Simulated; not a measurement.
Notes on ScGa$_{2}$Pd$_{4}$

```
CELL_PARAMETERS angstrom
-3.25560 -0.03339 3.21276
3.26153 0.02158 3.21869
0.05496 6.28882 -0.01181
ATOMIC_POSITIONS crystal
Pd 0.00810 0.49428 0.26020
Pd 0.48206 0.02009 0.75993
Pd 0.02004 0.52792 0.74811
Pd 0.50639 0.04746 0.24187
Sc 0.50877 0.49128 0.01921
Ga 0.98645 0.00744 0.00122
Ga 0.47071 0.51354 0.50849
```

Level: r2SCAN, collinear spin; 500 eV; 4×4×3 (shifted by 0.5, 0.5, 0 steps) mesh; fermi-dirac occupations (width 0.1 eV); the program, fixed geometry.

The state carries no moments; the state need not be the lowest.

**Question.** Is the cell too large or too small?

**Answer.** The pressure is -10.7 GPa (compression positive), so with the atoms held at these fractions the cell would first shrink; the forces are large, so a full relaxation may end otherwise. The principal stresses -11.6, -11.3, -9.2 GPa differ, so its shape would change too.

**Question.** Is there a gap?

**Answer.** It is a metal, with about 3.1 states/eV a cell as the mean within 0.25 eV of the Fermi level, mostly Ga p (40 %), Pd d (33 %) and Sc d (17 %).

**Question.** Where is the largest force?

**Answer.** The largest is on Sc5: 1.40 eV/Å, components (0.90, -0.89, 0.61). It makes 170° with the line to a nearest neighbour, Pd4 at 2.46 Å, pointing away from it.

**Question.** Describe some of the short contacts.

**Answer.** Pd–Sc at 2.46 Å: least valence density 0.41 e/Å³ and ELF 0.15 there. Pd–Ga at 2.57 Å: least valence density 0.34 e/Å³ and ELF 0.30 there. Pd–Pd at 3.04 Å: least valence density 0.22 e/Å³ and ELF 0.22 there. Both are smooth PAW fields, read partly inside the augmentation spheres.

Origin: a cell with a point defect, so it need not be a known compound. Caveats: the k mesh is coarse if the cell is a metal.

Timing: the run behind this (7 atoms in its input) took 4 min of wall time on one thread (processor not recorded). The program was a development build.
